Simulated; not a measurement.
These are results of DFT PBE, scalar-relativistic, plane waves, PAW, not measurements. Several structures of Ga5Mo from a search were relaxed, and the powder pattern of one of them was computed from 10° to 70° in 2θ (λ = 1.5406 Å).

Cu Kα1 powder pattern (kinematic, no thermal factors).
2θ (°) (relative intensity): 16.74 (2), 18.62 (63), 25.14 (1), 26.46 (13), 33.84 (3), 37.77 (75), 38.91 (19), 42.43 (15), 43.46 (100), 51.61 (4), 54.48 (25), 55.34 (13), 58.08 (3), 59.07 (1), 61.56 (2), 65.70 (2), 68.95 (3)

Question: Which structure gives it?
A.

```
Ga Mo
1.0
     2.94415    0.00000    0.00000
    -1.47207    2.54971    0.00000
     0.00000    0.00000   14.16504
Ga Mo
5 1
Cartesian
  1.4721 0.8499 11.5746
  0.0000 0.0000 0.0000
  1.4721 0.8499 2.5905
  0.0000 0.0000 4.9519
  0.0000 0.0000 9.2132
  1.4721 0.8499 7.0825
```

B.

```
Ga Mo
1.0
     4.67168    0.00000    0.00000
    -2.33584    4.04579    0.00000
     0.00000    0.00000    5.21427
Ga Mo
5 1
Cartesian
  0.0000 2.6972 3.8854
  2.3358 1.3486 3.8854
  2.3358 1.3486 1.3288
  0.0000 2.6972 1.3288
  0.0000 0.0000 0.0000
  0.0000 0.0000 2.6071
```

C.

```
Ga Mo
1.0
     4.76027    0.00000    0.00000
     0.00000    4.76027    0.00000
     0.00000    0.00000    5.29266
Ga Mo
5 1
Direct
  0.00000 0.50000 0.74064
  0.50000 0.00000 0.74064
  0.00000 0.50000 0.25936
  0.50000 0.00000 0.25936
  0.50000 0.50000 0.00000
  0.50000 0.50000 0.50000
```

Answer: C. Its strongest line, at 2θ = 43.46°, has d = λ/(2 sin θ) = 2.080 Å and is the (1 1 2) reflection of the conventional P4/mmm cell with a = 4.760 Å, c = 5.293 Å. The others have their strongest lines at 38.5° (P6/mmm); 40.2° (P-6m2). In energy it lies 16 meV/atom above the lowest of those shown.

These are computed cells and needn't be stable.

Cost: 3 of the runs behind this (PBE cell relaxation; inputs of 6 atoms) took 2.2 to 5 min of wall time each, on one thread of Intel Xeon Platinum 8259CL (Skylake/Cascade Lake). Launch command: `dft run input.yaml --threads 1 --pin off --max-ram 2560MiB --backend cpu --events-out ev --progress --plain --runs-dir out`. The hosts were shared, and the program was a development build.
